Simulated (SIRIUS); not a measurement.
# NbC (Pm-3m) in SIRIUS: equation of state, part 3 of 3

SIRIUS 7.12.0. Earlier steps stand in the parts before.

**6. Equation of state, PBE, 11.29 Å³/atom (volume scaled by 1.04)**

sirius.json reads:

```json
{
  "control": {
    "processing_unit": "cpu",
    "std_evp_solver_name": "lapack",
    "gen_evp_solver_name": "lapack",
    "verbosity": 2,
    "print_forces": false,
    "ortho_rf": true,
    "use_second_variation": true,
    "rmt_max": 3.0,
    "num_bands_to_print": 18,
    "save_wf": true
  },
  "parameters": {
    "electronic_structure_method": "full_potential_lapwlo",
    "xc_functionals": ["XC_GGA_X_PBE", "XC_GGA_C_PBE"],
    "core_relativity": "dirac",
    "valence_relativity": "iora",
    "num_fv_states": 18,
    "smearing": "fermi_dirac",
    "smearing_width": 0.0018374661,
    "pw_cutoff": 22,
    "gk_cutoff": 4.28,
    "lmax_apw": 12,
    "lmax_rho": 8,
    "lmax_pot": 8,
    "num_mag_dims": 0,
    "auto_rmt": 0,
    "ngridk": [10, 10, 10],
    "shiftk": [0, 0, 0],
    "num_dft_iter": 80,
    "energy_tol": 1e-07,
    "density_tol": 1e-05,
    "use_symmetry": true
  },
  "settings": {"tol_ne": 1e-10},
  "iterative_solver": {"type": "exact"},
  "mixer": {"type": "anderson", "beta": 0.5, "max_history": 8},
  "unit_cell": {
    "lattice_vectors": [[5.3418124144, 0.0, 0.0], [0.0, 5.3418124144, 0.0], [0.0, 0.0, 5.3418124144]],
    "atom_types": ["C", "Nb"],
    "atom_files": {"C": "C.json", "Nb": "Nb.json"},
    "atoms": {"C": [[0.5, 0.5, 0.5]], "Nb": [[0.0, 0.0, 0.0]]}
  }
}
```

C.json reads:

```json
{
  "name": "carbon",
  "symbol": "C",
  "number": 6,
  "mass": 12.0107,
  "rmin": 1e-06,
  "rmt": 1.59,
  "nrmt": 800,
  "rinf": 14.98,
  "core": "1s",
  "valence": [
    {"basis": [{"enu": 0.25, "dme": 0, "n": 0, "auto": 0}, {"enu": 0.25, "dme": 1, "n": 0, "auto": 0}]},
    {"l": 0, "n": 1, "basis": [{"enu": 0.249, "dme": 0, "n": 0, "auto": 0}]},
    {"l": 1, "n": 2, "basis": [{"enu": 0.35, "dme": 0, "n": 0, "auto": 0}]},
    {"l": 2, "n": 3, "basis": [{"enu": 0.35, "dme": 0, "n": 0, "auto": 0}]},
    {"l": 3, "n": 4, "basis": [{"enu": 0.35, "dme": 0, "n": 0, "auto": 0}]}
  ],
  "lo": [
    {"l": 0, "basis": [{"enu": 0.249, "dme": 0, "n": 0, "auto": 0}, {"enu": 0.249, "dme": 1, "n": 0, "auto": 0}]},
    {"l": 0, "basis": [{"enu": 0.249, "dme": 1, "n": 0, "auto": 0}, {"enu": 0.249, "dme": 2, "n": 0, "auto": 0}]},
    {
      "l": 0,
      "basis": [{"enu": 0.249, "dme": 0, "n": 0, "auto": 0}, {"enu": 4.9956, "dme": 0, "n": 0, "auto": 0}]
    },
    {"l": 1, "basis": [{"enu": 0.35, "dme": 0, "n": 0, "auto": 0}, {"enu": 0.35, "dme": 1, "n": 0, "auto": 0}]},
    {"l": 1, "basis": [{"enu": 0.35, "dme": 1, "n": 0, "auto": 0}, {"enu": 0.35, "dme": 2, "n": 0, "auto": 0}]},
    {"l": 1, "basis": [{"enu": 0.35, "dme": 0, "n": 0, "auto": 0}, {"enu": 5.8086, "dme": 0, "n": 0, "auto": 0}]},
    {"l": 2, "basis": [{"enu": 0.35, "dme": 0, "n": 0, "auto": 0}, {"enu": 0.35, "dme": 1, "n": 0, "auto": 0}]},
    {"l": 2, "basis": [{"enu": 0.35, "dme": 1, "n": 0, "auto": 0}, {"enu": 0.35, "dme": 2, "n": 0, "auto": 0}]},
    {"l": 2, "basis": [{"enu": 0.35, "dme": 0, "n": 0, "auto": 0}, {"enu": 6.5206, "dme": 0, "n": 0, "auto": 0}]},
    {"l": 3, "basis": [{"enu": 0.35, "dme": 0, "n": 0, "auto": 0}, {"enu": 0.35, "dme": 1, "n": 0, "auto": 0}]}
  ],
  "free_atom": [... radial grid and density of the free atom, the start of the SCF ...]
}
```

Nb.json reads:

```json
{
  "name": "niobium",
  "symbol": "Nb",
  "number": 41,
  "mass": 92.90638,
  "rmin": 1e-06,
  "rmt": 2.54,
  "nrmt": 800,
  "rinf": 17.91,
  "core": "1s2s2p3s3p3d",
  "valence": [
    {"basis": [{"enu": 0.25, "dme": 0, "n": 0, "auto": 0}, {"enu": 0.25, "dme": 1, "n": 0, "auto": 0}]},
    {"l": 0, "n": 1, "basis": [{"enu": 0.35, "dme": 0, "n": 0, "auto": 0}]},
    {"l": 1, "n": 2, "basis": [{"enu": 0.35, "dme": 0, "n": 0, "auto": 0}]},
    {"l": 2, "n": 3, "basis": [{"enu": 0.35, "dme": 0, "n": 0, "auto": 0}]},
    {"l": 3, "n": 4, "basis": [{"enu": 0.35, "dme": 0, "n": 0, "auto": 0}]}
  ],
  "lo": [
    {"l": 0, "basis": [{"enu": 0.35, "dme": 0, "n": 0, "auto": 0}, {"enu": 0.35, "dme": 1, "n": 0, "auto": 0}]},
    {
      "l": 0,
      "basis": [{"enu": -1.6746, "dme": 0, "n": 4, "auto": 1}, {"enu": -1.6746, "dme": 1, "n": 4, "auto": 1}]
    },
    {
      "l": 0,
      "basis": [{"enu": -1.6746, "dme": 1, "n": 4, "auto": 1}, {"enu": 0.35, "dme": 0, "n": 0, "auto": 0}]
    },
    {"l": 0, "basis": [{"enu": 0.35, "dme": 0, "n": 0, "auto": 0}, {"enu": 2.83, "dme": 0, "n": 0, "auto": 0}]},
    {"l": 1, "basis": [{"enu": 0.35, "dme": 0, "n": 0, "auto": 0}, {"enu": 0.35, "dme": 1, "n": 0, "auto": 0}]},
    {
      "l": 1,
      "basis": [{"enu": -0.8022, "dme": 0, "n": 4, "auto": 1}, {"enu": -0.8022, "dme": 1, "n": 4, "auto": 1}]
    },
    {
      "l": 1,
      "basis": [{"enu": -0.8022, "dme": 1, "n": 4, "auto": 1}, {"enu": 0.35, "dme": 0, "n": 0, "auto": 0}]
    },
    {"l": 1, "basis": [{"enu": 0.35, "dme": 0, "n": 0, "auto": 0}, {"enu": 3.202, "dme": 0, "n": 0, "auto": 0}]},
    {"l": 2, "basis": [{"enu": 0.35, "dme": 0, "n": 0, "auto": 0}, {"enu": 0.35, "dme": 1, "n": 0, "auto": 0}]},
    {"l": 2, "basis": [{"enu": 0.35, "dme": 1, "n": 0, "auto": 0}, {"enu": 0.35, "dme": 2, "n": 0, "auto": 0}]},
    {"l": 2, "basis": [{"enu": 0.35, "dme": 0, "n": 0, "auto": 0}, {"enu": 2.768, "dme": 0, "n": 0, "auto": 0}]},
    {"l": 3, "basis": [{"enu": 0.35, "dme": 0, "n": 0, "auto": 0}, {"enu": 0.35, "dme": 1, "n": 0, "auto": 0}]},
    {"l": 3, "basis": [{"enu": 0.35, "dme": 0, "n": 0, "auto": 0}, {"enu": 3.047, "dme": 0, "n": 0, "auto": 0}]}
  ],
  "free_atom": [... radial grid and density of the free atom, the start of the SCF ...]
}
```

sirius_start.json reads:

```json
{
  "control": {
    "processing_unit": "cpu",
    "std_evp_solver_name": "lapack",
    "gen_evp_solver_name": "lapack",
    "verbosity": 1,
    "print_forces": false,
    "ortho_rf": true,
    "use_second_variation": true,
    "rmt_max": 3.0,
    "num_bands_to_print": 18,
    "save_wf": false
  },
  "parameters": {
    "electronic_structure_method": "full_potential_lapwlo",
    "xc_functionals": ["XC_LDA_X", "XC_LDA_C_PW"],
    "core_relativity": "dirac",
    "valence_relativity": "iora",
    "num_fv_states": 18,
    "smearing": "fermi_dirac",
    "smearing_width": 0.0055123983,
    "pw_cutoff": 22,
    "gk_cutoff": 3.42,
    "lmax_apw": 12,
    "lmax_rho": 8,
    "lmax_pot": 8,
    "num_mag_dims": 0,
    "auto_rmt": 0,
    "ngridk": [4, 4, 4],
    "shiftk": [0, 0, 0],
    "num_dft_iter": 30,
    "energy_tol": 0.01,
    "density_tol": 0.05,
    "use_symmetry": true
  },
  "settings": {"tol_ne": 1e-10},
  "iterative_solver": {"type": "exact"},
  "mixer": {"type": "anderson", "beta": 0.5, "max_history": 8},
  "unit_cell": {
    "lattice_vectors": [[5.3418124144, 0.0, 0.0], [0.0, 5.3418124144, 0.0], [0.0, 0.0, 5.3418124144]],
    "atom_types": ["C", "Nb"],
    "atom_files": {"C": "C.json", "Nb": "Nb.json"},
    "atoms": {"C": [[0.5, 0.5, 0.5]], "Nb": [[0.0, 0.0, 0.0]]}
  }
}
```

Potentials or basis: all-electron FP-LAPW, apw+lo standard.

The run is started by

```sh
$ OMP_NUM_THREADS=1 sirius.scf --input=sirius_start.json --output=start.json
$ OMP_NUM_THREADS=1 sirius.scf --input=sirius.json --output=output.json --task=1
```

It took 63 s on 1 thread of Arm Neoverse V2, shared host; peak memory 0.53 GiB.

Results (log left out):

```
Free energy                                       : -104996.4694 eV
Band gap on the k mesh                            : none (metal or under the smearing width)
All electrons inside the program's atomic spheres : Nb 39.22; C 4.55 (radii C 1.59, Nb 2.54 bohr)
```

**7. Equation of state, PBE, 11.51 Å³/atom (volume scaled by 1.06)**

Changes to sirius.json since step 6:

```diff
@@ -39,3 +39,3 @@
   "unit_cell": {
-    "lattice_vectors": [[5.3418124144, 0.0, 0.0], [0.0, 5.3418124144, 0.0], [0.0, 0.0, 5.3418124144]],
+    "lattice_vectors": [[5.3758376147, 0.0, 0.0], [0.0, 5.3758376147, 0.0], [0.0, 0.0, 5.3758376147]],
     "atom_types": ["C", "Nb"],
```

C.json reads:

```json
{
  "name": "carbon",
  "symbol": "C",
  "number": 6,
  "mass": 12.0107,
  "rmin": 1e-06,
  "rmt": 1.59,
  "nrmt": 800,
  "rinf": 14.98,
  "core": "1s",
  "valence": [
    {"basis": [{"enu": 0.23, "dme": 0, "n": 0, "auto": 0}, {"enu": 0.23, "dme": 1, "n": 0, "auto": 0}]},
    {"l": 0, "n": 1, "basis": [{"enu": 0.229, "dme": 0, "n": 0, "auto": 0}]},
    {"l": 1, "n": 2, "basis": [{"enu": 0.33, "dme": 0, "n": 0, "auto": 0}]},
    {"l": 2, "n": 3, "basis": [{"enu": 0.33, "dme": 0, "n": 0, "auto": 0}]},
    {"l": 3, "n": 4, "basis": [{"enu": 0.33, "dme": 0, "n": 0, "auto": 0}]}
  ],
  "lo": [
    {"l": 0, "basis": [{"enu": 0.229, "dme": 0, "n": 0, "auto": 0}, {"enu": 0.229, "dme": 1, "n": 0, "auto": 0}]},
    {"l": 0, "basis": [{"enu": 0.229, "dme": 1, "n": 0, "auto": 0}, {"enu": 0.229, "dme": 2, "n": 0, "auto": 0}]},
    {
      "l": 0,
      "basis": [{"enu": 0.229, "dme": 0, "n": 0, "auto": 0}, {"enu": 4.9756, "dme": 0, "n": 0, "auto": 0}]
    },
    {"l": 1, "basis": [{"enu": 0.33, "dme": 0, "n": 0, "auto": 0}, {"enu": 0.33, "dme": 1, "n": 0, "auto": 0}]},
    {"l": 1, "basis": [{"enu": 0.33, "dme": 1, "n": 0, "auto": 0}, {"enu": 0.33, "dme": 2, "n": 0, "auto": 0}]},
    {"l": 1, "basis": [{"enu": 0.33, "dme": 0, "n": 0, "auto": 0}, {"enu": 5.7886, "dme": 0, "n": 0, "auto": 0}]},
    {"l": 2, "basis": [{"enu": 0.33, "dme": 0, "n": 0, "auto": 0}, {"enu": 0.33, "dme": 1, "n": 0, "auto": 0}]},
    {"l": 2, "basis": [{"enu": 0.33, "dme": 1, "n": 0, "auto": 0}, {"enu": 0.33, "dme": 2, "n": 0, "auto": 0}]},
    {"l": 2, "basis": [{"enu": 0.33, "dme": 0, "n": 0, "auto": 0}, {"enu": 6.5006, "dme": 0, "n": 0, "auto": 0}]},
    {"l": 3, "basis": [{"enu": 0.33, "dme": 0, "n": 0, "auto": 0}, {"enu": 0.33, "dme": 1, "n": 0, "auto": 0}]}
  ],
  "free_atom": [... radial grid and density of the free atom, the start of the SCF ...]
}
```

Nb.json reads:

```json
{
  "name": "niobium",
  "symbol": "Nb",
  "number": 41,
  "mass": 92.90638,
  "rmin": 1e-06,
  "rmt": 2.54,
  "nrmt": 800,
  "rinf": 17.91,
  "core": "1s2s2p3s3p3d",
  "valence": [
    {"basis": [{"enu": 0.23, "dme": 0, "n": 0, "auto": 0}, {"enu": 0.23, "dme": 1, "n": 0, "auto": 0}]},
    {"l": 0, "n": 1, "basis": [{"enu": 0.33, "dme": 0, "n": 0, "auto": 0}]},
    {"l": 1, "n": 2, "basis": [{"enu": 0.33, "dme": 0, "n": 0, "auto": 0}]},
    {"l": 2, "n": 3, "basis": [{"enu": 0.33, "dme": 0, "n": 0, "auto": 0}]},
    {"l": 3, "n": 4, "basis": [{"enu": 0.33, "dme": 0, "n": 0, "auto": 0}]}
  ],
  "lo": [
    {"l": 0, "basis": [{"enu": 0.33, "dme": 0, "n": 0, "auto": 0}, {"enu": 0.33, "dme": 1, "n": 0, "auto": 0}]},
    {
      "l": 0,
      "basis": [{"enu": -1.6946, "dme": 0, "n": 4, "auto": 1}, {"enu": -1.6946, "dme": 1, "n": 4, "auto": 1}]
    },
    {
      "l": 0,
      "basis": [{"enu": -1.6946, "dme": 1, "n": 4, "auto": 1}, {"enu": 0.33, "dme": 0, "n": 0, "auto": 0}]
    },
    {"l": 0, "basis": [{"enu": 0.33, "dme": 0, "n": 0, "auto": 0}, {"enu": 2.81, "dme": 0, "n": 0, "auto": 0}]},
    {"l": 1, "basis": [{"enu": 0.33, "dme": 0, "n": 0, "auto": 0}, {"enu": 0.33, "dme": 1, "n": 0, "auto": 0}]},
    {
      "l": 1,
      "basis": [{"enu": -0.8222, "dme": 0, "n": 4, "auto": 1}, {"enu": -0.8222, "dme": 1, "n": 4, "auto": 1}]
    },
    {
      "l": 1,
      "basis": [{"enu": -0.8222, "dme": 1, "n": 4, "auto": 1}, {"enu": 0.33, "dme": 0, "n": 0, "auto": 0}]
    },
    {"l": 1, "basis": [{"enu": 0.33, "dme": 0, "n": 0, "auto": 0}, {"enu": 3.182, "dme": 0, "n": 0, "auto": 0}]},
    {"l": 2, "basis": [{"enu": 0.33, "dme": 0, "n": 0, "auto": 0}, {"enu": 0.33, "dme": 1, "n": 0, "auto": 0}]},
    {"l": 2, "basis": [{"enu": 0.33, "dme": 1, "n": 0, "auto": 0}, {"enu": 0.33, "dme": 2, "n": 0, "auto": 0}]},
    {"l": 2, "basis": [{"enu": 0.33, "dme": 0, "n": 0, "auto": 0}, {"enu": 2.748, "dme": 0, "n": 0, "auto": 0}]},
    {"l": 3, "basis": [{"enu": 0.33, "dme": 0, "n": 0, "auto": 0}, {"enu": 0.33, "dme": 1, "n": 0, "auto": 0}]},
    {"l": 3, "basis": [{"enu": 0.33, "dme": 0, "n": 0, "auto": 0}, {"enu": 3.027, "dme": 0, "n": 0, "auto": 0}]}
  ],
  "free_atom": [... radial grid and density of the free atom, the start of the SCF ...]
}
```

Changes to sirius_start.json since step 6:

```diff
@@ -39,3 +39,3 @@
   "unit_cell": {
-    "lattice_vectors": [[5.3418124144, 0.0, 0.0], [0.0, 5.3418124144, 0.0], [0.0, 0.0, 5.3418124144]],
+    "lattice_vectors": [[5.3758376147, 0.0, 0.0], [0.0, 5.3758376147, 0.0], [0.0, 0.0, 5.3758376147]],
     "atom_types": ["C", "Nb"],
```

The run is started by

```sh
$ OMP_NUM_THREADS=1 sirius.scf --input=sirius_start.json --output=start.json
$ OMP_NUM_THREADS=1 sirius.scf --input=sirius.json --output=output.json --task=1
```

Wall time 85 s (1 thread of Arm Neoverse V2, shared host); peak memory 0.54 GiB.

Results (log left out):

```yaml
Free_energy: -104996.4367 eV
Band_gap_on_the_k_mesh: none (metal or under the smearing width)
All_electrons_inside_the_program's_atomic_spheres: Nb 39.18; C 4.53 (radii C 1.59, Nb 2.54 bohr)
```

**8. Equation of state, PBE**

Potentials or basis: all-electron FP-LAPW, apw+lo standard.

This step only gathers the single runs of the series.

What came out:

```
Equilibrium volume                      : 10.86 Å³/atom
Bulk modulus                            : 274 GPa
Pressure derivative of the bulk modulus : 4.2
```

Energy against volume, from the lowest point:
| volume (Å³/atom) | energy (meV/atom) |
| --- | --- |
| 10.208 | 37.09 |
| 10.425 | 15.88 |
| 10.642 | 3.79 |
| 10.859 | 0.00 |
| 11.077 | 3.60 |
| 11.294 | 13.91 |
| 11.511 | 30.27 |
